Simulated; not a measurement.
# CaSiO3 — core-electron binding energies

Cell: a structure deposited in the COD, ions relaxed with PBE at fixed cell; a hole's nearest image is 6.7 Å away.

```cif
data_CaSiO3
_symmetry_space_group_name_H-M 'P-1'
_symmetry_Int_Tables_number 2
_cell_length_a 6.6501
_cell_length_b 6.6970
_cell_length_c 9.2986
_cell_angle_alpha 69.581
_cell_angle_beta 83.458
_cell_angle_gamma 76.226
loop_
_atom_site_label
_atom_site_type_symbol
_atom_site_symmetry_multiplicity
_atom_site_Wyckoff_symbol
_atom_site_fract_x
_atom_site_fract_y
_atom_site_fract_z
Ca1 Ca 2 i 0.7372 0.7565 0.0003
Ca3 Ca 2 i 0.5743 0.9205 0.3356
Ca5 Ca 2 i 0.9117 0.2679 0.3519
Si7 Si 2 i 0.4570 0.4763 0.3017
Si9 Si 2 i 0.2287 0.7256 0.0156
Si11 Si 2 i 0.1065 0.8366 0.2948
O13 O 2 i 0.5452 0.2276 0.4046
O15 O 2 i 0.6402 0.6114 0.2637
O17 O 2 i 0.3623 0.4918 0.1375
O19 O 2 i 0.1125 0.6565 0.9044
O21 O 2 i 0.3725 0.9007 0.9399
O23 O 2 i 0.0432 0.8081 0.1358
O25 O 2 i 0.9113 0.8811 0.4080
O27 O 2 i 0.2332 0.0280 0.2573
O29 O 2 i 0.2529 0.5937 0.3889
```

One atom of each set is listed.

Method: Kohn–Sham DFT, PBE, plane waves and PAW, scalar-relativistic, 420 eV cutoff, Γ-centred 3×3×3 k-points, fixed occupations.

Each value is a total-energy difference between the cell with one core hole and the ground state (ΔSCF), counted from the top of the valence band. The cell with the hole is spin-polarised, as the shell with the hole is left with one unpaired spin. The periodic images are corrected with the calculated ε∞ = 2.95, 2.98, 2.98.

Ground-state potentials at the Ca nuclei, against atom 3:

```tsv
atom	first shell	ΔV (V)
3	6 O at 2.32–2.44 Å	0.00
5	7 O at 2.27–2.89 Å	1.10
1	8 O at 2.34–2.66 Å	0.53
```

Task: The potential gives the initial-state shift. What are the full Ca 2p shifts against atom 3, with the screening of the hole?

Result: atom 1: 0.29 eV (final-state part -0.23 eV); atom 5: 0.78 eV (final-state part -0.32 eV).

Shifts between sites are good to a few tenths of an eV; absolute PBE values can be off by an eV or more. Multiplets, satellites and widths aren't calculated.

Hardware: 4 threads of Intel Xeon Platinum 8375C CPU @ 2.90GHz (Ice Lake) (x86_64; 48 cores open to the job, memory cap 8.0 GiB, no GPU), a shared host with a load of 0.4 a core. Wall time 5.1 min, CPU time 20 min, peak memory 1.9 GiB.
